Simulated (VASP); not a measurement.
# Results of a VASP single-point calculation on CuCl (strained zincblende)

POSCAR

```
Cu Cl
 1.0000000000000000
     0.0000000000000000    2.7626012521000001    2.6787561836000000
     2.7626012521000001    0.0000000000000000    2.6787561836000000
     2.7626012521000001    2.7626012521000001    0.0000000000000000
 Cu  Cl
   1   1
Cartesian
  0.0000000000000000  0.0000000000000000  0.0000000000000000
  1.3813006260499998  1.3813006260499998  1.3393780918000000
```

* gap between bands v and c: 0.81 eV
* least direct gap: 0.81 eV

Band v is the last that the valence electrons fill when counted band by band, and c is the next. Levels in eV from the top of v:

| point | v−1 | v | c | c+1 |
| --- | --- | --- | --- | --- |
| Γ | -0.04 | 0.00 | 0.81 | 7.18 |
| X | -1.03 | -1.03 | 3.62 | 4.61 |
| K | -0.96 | -0.82 | 4.54 | 5.43 |
| L | -0.55 | -0.53 | 3.22 | 6.98 |
| W | -1.05 | -0.75 | 5.22 | 5.52 |

Which of these levels of theory gave these results?
A. PBE with spin–orbit coupling
B. PBE
C. PBE0
D. PBEsol
E. r²SCAN
F. HSE06
G. LDA

E.

The INCAR was:

```
ALGO = Normal
ENCUT = 520
EDIFF = 1E-7
NELM = 120
LWAVE = .FALSE.
PREC = Accurate
NBANDS = 16
LREAL = .FALSE.
LCHARG = .TRUE.
LASPH = .TRUE.
SIGMA = 0.01
ISMEAR = 0
ISIF = 2
METAGGA = R2SCAN
NSW = 0
LELF = .TRUE.
IBRION = -1
```

The r2SCAN single point behind this (2 atoms in its input) took 4.2 min of wall time on one MPI rank of Intel Xeon Platinum 8488C. Command: `mpirun -np 1 vasp_std`. The host was shared with other jobs, which can slow a run.
